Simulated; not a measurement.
# CuCl (zincblende type): a single-point run

Wanted: a converged single-point run for CuCl (zincblende type), and a check of what comes out. The structure is shown as the input types it.

Program: an electronic-structure code. Level of theory: DFT, PBE, all-electron LAPW, scalar-relativistic. These are calculated values, not measurements.

**What is known from experiment.**

In the cubic form of CuCl stable at room temperature (space group F-43m), each copper atom sits in a tetrahedron of chlorine atoms and each chlorine in one of copper, with bonds that are partly ionic and partly covalent. The compiled Cu–Cl distance is 2.34 Å [8]. The cubic cell edge is given as 5.4057 Å at room temperature [1], as 540.57 pm [3], which is the same figure, and as 5.417 Å [2]. The two distinct values differ by about 0.011 Å, or 0.2%, and a calculated cell edge cannot be tested more finely than that against them. The linear thermal expansion coefficient at room temperature is 12.1 × 10⁻⁶ /K [1].

The filled copper 3d shell mixes strongly with chlorine 3p at the top of the valence band, and the gap is direct. Compiled values at 4.2 K are 3.416 eV, taken from the limit of the exciton absorption series [9], and 3.399 eV [11]; an approximate one-photon absorption edge is put at 3.4 eV [10]. Spin–orbit splitting at the valence-band top is inverted in CuCl and amounts to roughly 0.07 eV, which places the measured gap some 0.05 eV below that of a calculation without spin–orbit coupling.

The exciton is tightly bound, so the first strong optical line lies well below the gap. At 4.2 K the n = 1 exciton has a transverse energy of 3.2022 eV and a longitudinal energy of 3.2079 eV [9]. These are excitation energies of a bound electron–hole pair, and are to be compared with a calculation that includes the electron–hole attraction. The binding energy is 213 meV from the hydrogenic series [9], while 190 meV is also quoted [9], [15]. The larger figure matches the distance from the transverse line to the series limit of 3.416 eV, so it is not an independent check on that gap. The compiled effective masses are 0.4 m₀ for the electron and 2.4 m₀ for the heavy hole [15].

The polar lattice adds to the electronic screening. The static dielectric constant is listed as 6.3 [12], 7.5 at room temperature [13] and 7.9 [14], a spread that allows only a coarse comparison. The refractive index, which at these wavelengths reflects the electronic response, is 1.924 at 1.0 µm and 1.9613 at 0.6328 µm [16], and 1.9727 at 589 nm [17].

Core-level photoemission gives 932.5 eV for Cu 2p₃/₂ [19] and 198.6 ± 0.3 eV for Cl 2p₃/₂, the latter with C 1s set at 284.8 eV [18].

At 298.15 K the molar heat capacity at constant pressure is 48.5 J/(K mol) [4]. The standard entropy is given as 86.2 [7], 87.6 [6] and 87.7 J/(K mol) [5]. The enthalpy of sublimation is listed as 37.5 kcal/mol [20]. The vapour consists largely of Cu₃Cl₃ rings, and the figure fits a mole of these; it is too small for sublimation to separate CuCl molecules.

Sources

[1] a printed reference work, on physical and lattice properties of semiconductors
[2] a printed reference work, on ionic crystal lattice energies and lattice constants
[3] a printed reference work, on cubic zinc sulfide structure type and related compounds
[4] a printed reference work, on standard thermochemical properties of inorganic substances
[5] a printed reference work, on standard thermochemical data of inorganic substances
[6] a printed reference work, on thermodynamic data and electrode potentials of copper compounds
[7] a printed reference work, on standard thermodynamic properties of inorganic substances
[8] a printed reference work, on lattice spacings and radii of ionic crystals
[9] a printed reference work, on exciton spectra of cuprous halides
[10] a printed reference work, on two-photon absorption data for small-bandgap crystals
[11] a printed reference work, on band gaps of semiconductors and isotope table
[12] a printed reference work, on physical and electronic properties of compound semiconductors
[13] a printed reference work, on linear electro-optic effect in crystals
[14] a printed reference work, on basic properties of semiconductors by crystal structure
[15] a printed reference work, on band gaps and excitons in common semiconductors
[16] a printed reference work, on refractive index of optical materials and plane waves
[17] a printed reference work, on refractive indices of inorganic crystals by wavelength
[18] a printed reference work, on XPS chlorine 2p binding energies and peak fitting
[19] a printed reference work, on XPS and Auger chemical state analysis
[20] a printed reference work, on heats of fusion and vaporization of inorganic substances

The runs below aren't set against these values.

## 1. Starting point

Symmetry: F-43m, No. 216, cubic system. The conventional cell has a = 5.424 Å, b = 5.424 Å, c = 5.424 Å, α = 90.00°, β = 90.00°, γ = 90.00°. Around Cu (site symmetry -43m) lie 4 Cl at 2.35 Å. Around Cl (site symmetry -43m) lie 4 Cu at 2.35 Å.

Structure file:

```
Cu Cl
1.0
     0.00000    2.71209    2.71209
     2.71209    0.00000    2.71209
     2.71209    2.71209    0.00000
Cu Cl
1 1
Direct
  0.00000 0.00000 0.00000
  0.25000 0.25000 0.25000
```

## 2. The run

Input file input.yaml:

```yaml
crystal:
  lattice:
    - [0.0, 2.7120904167, 2.7120904167]
    - [2.7120904167, 0.0, 2.7120904167]
    - [2.7120904167, 2.7120904167, 0.0]
  atoms:
    - { symbol: Cu, position: [0.0, 0.0, 0.0] }
    - { symbol: Cl, position: [0.25, 0.25, 0.25] }
kpoints:
  mp_grid: { grid: [12, 12, 12] }
scf:
  occupations: { method: fermi_dirac, width: 0.05 }
hamiltonian:
  xc: pbe
  pseudopotentials:
    kind: all_electron
    lapw: { basis_error: 0.001, muffin_tin_radii: { Cl: 0.675, Cu: 0.675 } }
output:
  forces: true
  stress: true
  eigenvalues: true
```

Run with:

```console
$ dft run input.yaml --threads 1 --pin off --max-ram 2048MiB --backend cpu --events-out ev --progress --plain --runs-dir out
```

The log of the run:

```text
LAPW: plane waves up to 17.838 Å⁻¹, error target 1.0e-3 eV per atom; small_component_spin mean_spin; Cl in spheres of 0.675 Å, 15 of its electrons in bands, Dirac shells []; Cu in spheres of 0.675 Å, 27 of its electrons in bands, Dirac shells []
Engine: dft
Pseudopotentials: kind: all_electron
Pseudopotential: Cu, LAPW, valence charge 27, Koelling and Harmon's equation, gaussian nucleus
Pseudopotential: Cl, LAPW, valence charge 15, Koelling and Harmon's equation, gaussian nucleus
Functional definition: PBE
  parameter kappa = 0.804
  parameter beta = 0.06672455060314922
  exchange = pbe_x(kappa = kappa, mu = beta*pi^2/3)
  correlation = pbe_c(beta = beta)
Error: memory limit exceeded: the `scf loop` phase needs 4.47 GiB against the run's memory maximum of 2.00 GiB; largest carriers: full-potential basis 3.80 GiB, unmodelled-tail allowance 0.28 GiB, wavefunctions 0.11 GiB, full-potential band sums 0.10 GiB, density mixer 0.06 GiB; a smaller basis.ecutwfc or, where none is typed, a larger hamiltonian.pseudopotentials.lapw.basis_error lowers the `full-potential` rows, and so do fewer k-points and bands; a spill directory would not be enough: with 72 of 72 wavefunction blocks spilled the largest phase would still need 4.37 GiB
with nothing else changed it takes a maximum of at least 4.47 GiB, with nothing to spare, and 4.92 GiB leaves up to a tenth: --max-ram 4.92GiB where that set the maximum, else more of the term that did, and with no share typed, where 4.92 GiB is over 0.88 of the host's memory or its container's limit, a share of 0.88 or more that holds the maximum too (--max-ram-frac F), where one does; The budget is ten elevenths of this run's memory maximum, which was set by `override`, `--max-ram`. Only more of that lifts it, as far as the next of its terms, where there is one: `probe`, the memory found free on the host or within its container's limit (plus what this process already holds); `hard-limit-fraction`, `--max-ram-frac`'s share of the host's memory or its container's limit, at most the whole. Or run on fewer --threads (every phase holds memory for each worker), or reduce the deck (k-points, bands, cutoff, basis.xc_grid; a resume cannot: its deck is fixed); --dry-run prints the memory plan (there is none under scf.eigensolver.kind: dense, nor of a phonons: deck that is refused for the q-mesh of its integrals; under relax.cell it leaves out what runs after the relaxation; the manual's page Python interface lists what else it leaves out, under The engine at run.memory_plan())
```

It took 0.57 s on 1 thread, shared host.

## 3. Reading the log

Nothing was computed: the input was turned down at the start. It says: «memory limit exceeded: the `scf loop` phase needs 4.47 GiB against the run's memory maximum of 2.00 GiB; largest carriers: full-potential basis 3.80 GiB, unmodelled-tail allowance 0.28 GiB, wavefunctions 0.11 GiB ...»

The run needs more memory than it was given. It asks for 4.47 GiB, and 2.00 GiB are there.

The cure: raise the memory limit.

## 4. What came out

| quantity | value |
| --- | --- |
| ending | refused |
| cause | not enough memory |

Nothing from this run should be quoted.
